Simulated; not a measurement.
Method: DFT PBE, scalar-relativistic, plane waves, PAW. All cells share a 420 eV cutoff and Γ-centred k meshes spaced at most about 0.3 Å⁻¹ (about 0.25 or finer for metals, 2π included). No spin polarisation.

Each guess is relaxed in cell and atoms at zero pressure, on a coarse mesh first where it starts far from rest and then on a converged one. The steps can't lower the symmetry of the start, but it can rise. Energies are static (0 K, no zero-point motion).

Two unrelaxed guesses for Mg3CdS2:

A.

Space group P-6m2 (No. 187). a = 4.492 Å, b = 4.492 Å, c = 6.834 Å, α = 90.00°, β = 90.00°, γ = 120.00°
| atom | site | symmetry | x | y | z |
| --- | --- | --- | --- | --- | --- |
| Mg | 3k | mm2 | 0.8166 | 0.1834 | 0.5000 |
| Cd | 1a | -6m2 | 0.0000 | 0.0000 | 0.0000 |
| S | 2g | 3m. | 0.0000 | 0.0000 | 0.6743 |

B.

Space group P6mm (No. 183). a = 5.788 Å, b = 5.788 Å, c = 4.275 Å, α = 90.00°, β = 90.00°, γ = 120.00°
| atom | site | symmetry | x | y | z |
| --- | --- | --- | --- | --- | --- |
| Mg | 3c | 2mm | 0.0000 | 0.5000 | 0.9950 |
| Cd | 1a | 6mm | 0.0000 | 0.0000 | 0.1926 |
| S | 2b | 3m. | 0.6667 | 0.3333 | 0.4961 |

Task: Where do they end, and which end is lower?

Result: B ends lower, by 0.41 eV/atom. A: P-6m2 at 19.9 Å³/atom → P-6m2 at 61.6 Å³/atom; B: P6mm at 20.7 Å³/atom → P6/mmm at 22.1 Å³/atom. Counting S atoms around Cd and Mg (those within 1.25 times the shortest such distance or 1.15 times the sum of covalent radii; the shortest distance is added where it is long for a bond), the end of A has Mg 2, Cd 2 from 4.0 Å and the end of B has Mg 4, Cd 12 from 4.2 Å. End of A. Conventional cell: a = 6.076 Å, c = 11.570 Å. Mg is surrounded by 2 S at 2.45 Å and 4 Mg at 2.97–3.11 Å; Cd has 2 S at 4.04 Å (long contacts); S is surrounded by 3 Mg at 2.45 Å, 1 S at 3.49 Å and 1 Cd at 4.04 Å. End of B. Conventional cell: a = 6.540 Å, c = 3.581 Å. Around Mg lie 4 S at 2.60 Å, 2 Cd at 3.27 Å and 4 Mg at 3.27 Å; around Cd lie 6 Mg at 3.27 Å and 2 Cd at 3.58 Å; S has 6 Mg at 2.60 Å.

Ends held by symmetry can be saddle points. No dispersion correction is applied, so the spacing and binding between layers, chains or molecules are poorly described (P-6m2), and this can change margins and order among such cells.
